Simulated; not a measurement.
Structure: In3P2N as one 6-atom ordering (Imm2) on the zincblende lattice, at its r2SCAN minimum. It is orthorhombic, Imm2 (No. 44); conventional cell a = 3.954 Å, b = 11.955 Å, c = 5.557 Å, 21.89 Å³ an atom. N is surrounded by 4 In at 2.17–2.27 Å; In is surrounded by 2 N at 2.27 Å and 2 P at 2.55 Å; P is surrounded by 4 In at 2.52–2.56 Å; In is surrounded by 1 N at 2.17 Å and 3 P at 2.52–2.56 Å.

```cif
data_structure
_symmetry_space_group_name_H-M 'Imm2'
_symmetry_Int_Tables_number 44
_cell_length_a 3.9539
_cell_length_b 11.9548
_cell_length_c 5.5570
_cell_angle_alpha 90.000
_cell_angle_beta 90.000
_cell_angle_gamma 90.000
_cell_volume 262.67
loop_
_atom_site_label
_atom_site_type_symbol
_atom_site_symmetry_multiplicity
_atom_site_Wyckoff_symbol
_atom_site_fract_x
_atom_site_fract_y
_atom_site_fract_z
_atom_site_occupancy
N1 N 2 a 0.00000 0.00000 0.00262 1
In1 In 2 b 0.50000 0.00000 0.20236 1
P1 P 4 d 0.00000 0.33634 0.99614 1
In2 In 4 d 0.50000 0.35165 0.27637 1
```

The questions ask for values computed with an electronic-structure code on this geometry. Simulation only: spin-unpolarised, and no claim that this is the phase found in nature.

Task: What gap does PBE give, and where are the band edges?

Result: PBE gives no gap: the lowest nominally empty band dips 0.02 eV below the top of the last filled one (its bottom at Γ–Λ₀ (0.10 of the way from Γ), the top at Γ–X (0.20 of the way from Γ)), so the cell is a metal or semimetal at this level.

Task: How does the gap change from PBE to r2SCAN (8×8×8)?

Result: With r2SCAN the valence top at Γ–X (0.20 of the way from Γ) and the conduction bottom at Γ reach the same energy, so the least gap is zero; the least direct gap is 0.14 eV.

Task: What does HSE06 give for the gap (4×4×4 mesh)?

Result: With HSE06 the gap is 0.24 eV and direct, at Γ.

Task: What do these levels agree on?

Result: The levels disagree on the kind of gap: direct with HSE06; zero gap with r2SCAN; no gap with PBE.

Spin-orbit coupling is left out, which matters wherever the heavy atoms make up the band edges.

Where an edge lies off the special points, it is a point of the mesh or the k point where a search put PBE's edge or least direct gap, reused for the other functionals, whose own edges may lie a little apart.

Wall time of the runs with 6 atoms in the input: PBE band structure, 27 s; r2SCAN single point, 34 s; r2SCAN relaxation, 2 min; PBE relaxation, 2.9 min; HSE06 single point, 5.7 min. They ran on 4 threads of AMD EPYC (Zen 3). Launch command: `dft run input.yaml --threads 4 --pin off --max-ram 6451MiB --backend cpu --events-out ev --progress --plain --runs-dir out`. The times give a sense of scale, and aren't a controlled comparison. The hosts were shared, and the program was a development build.
